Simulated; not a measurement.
Sc and Al on the sites of rock salt: ordering energies of ScAl₅N₆

These are results of DFT PBE, scalar-relativistic, plane waves, PAW, not measurements. Settings: cutoff 420 eV, Γ-centred meshes spaced at most about 0.3 Å⁻¹ (2π included), Gaussian smearing. No spin polarisation.

Temperature and zero-point effects are left out. Each row is a relaxed arrangement of Sc and Al on shared sites of the rock salt type. The column n gives the unlike atoms among the 12 nearest shared sites, averaged over those sites; energies count from the lowest row.

| row | space group | source | atoms | n (of 12) | V (Å³/atom) | gap on mesh (eV) | ΔE (meV/atom) |
| --- | --- | --- | --- | --- | --- | --- | --- |
| 1 | P-3m1 (No. 164) | invented | 12 | 2.00 | 8.95 | 1.19 | 0.0 |
| 2 | P4/mmm (No. 123) | invented | 12 | 2.67 | 9.05 | 0.74 | 22.5 |
| 3 | Pmmm (No. 47) | invented | 12 | 3.33 | 9.01 | 1.89 | ? |
| 4 | Cmmm (No. 65) | invented | 12 | 4.00 | 9.05 | 2.17 | 41.2 |

The cell of row 3:

```cif
data_structure
_symmetry_space_group_name_H-M 'Pmmm'
_symmetry_Int_Tables_number 47
_cell_length_a 2.9253
_cell_length_b 4.2011
_cell_length_c 8.7931
_cell_angle_alpha 90.000
_cell_angle_beta 90.000
_cell_angle_gamma 90.000
_cell_volume 108.06
loop_
_atom_site_label
_atom_site_type_symbol
_atom_site_symmetry_multiplicity
_atom_site_Wyckoff_symbol
_atom_site_fract_x
_atom_site_fract_y
_atom_site_fract_z
_atom_site_occupancy
Sc1 Sc 1 h 0.50000 0.50000 0.50000 1
Al1 Al 1 a 0.00000 0.00000 0.00000 1
Al2 Al 2 q 0.00000 0.00000 0.32649 1
Al3 Al 2 t 0.50000 0.50000 0.83807 1
N1 N 2 r 0.00000 0.50000 0.31784 1
N2 N 2 s 0.50000 0.00000 0.83595 1
N3 N 1 e 0.00000 0.50000 0.00000 1
N4 N 1 d 0.50000 0.00000 0.50000 1
```

Q: Take rows 1 and 4 to fix a model with nearest pairs alone, and estimate the missing value.

A: The slope is (41.2 − 0.0)/(4.00 − 2.00) = 20.6 meV/atom for each unlike neighbour. At n = 3.33 that gives 0.0 + (20.6) × (3.33 − 2.00) = 27.4 meV/atom. The computed value is 19.0 meV/atom, so the model is off by +8.4. Nearest pairs aren't enough here: farther pairs and the strain of relaxing around atoms of unlike size count too.

Kohn–Sham gaps at this level usually fall short of measured ones. Only small cells were tried; in real samples the shared sites are often disordered. Some candidate types were left out of the draw beforehand, so a known form may be missing.

Time and hardware: 4 of the runs behind this (PBE cell relaxation; inputs of 12 atoms) took 82 s to 2.4 min of wall time each, on one thread of Intel Xeon at 2.5 GHz (Skylake/Cascade Lake). Launch command: `dft run input.yaml --threads 1 --pin off --max-ram 2560MiB --backend cpu --events-out ev --progress --plain --runs-dir out`. The hosts were shared, so the times are rough. The program was a development build.
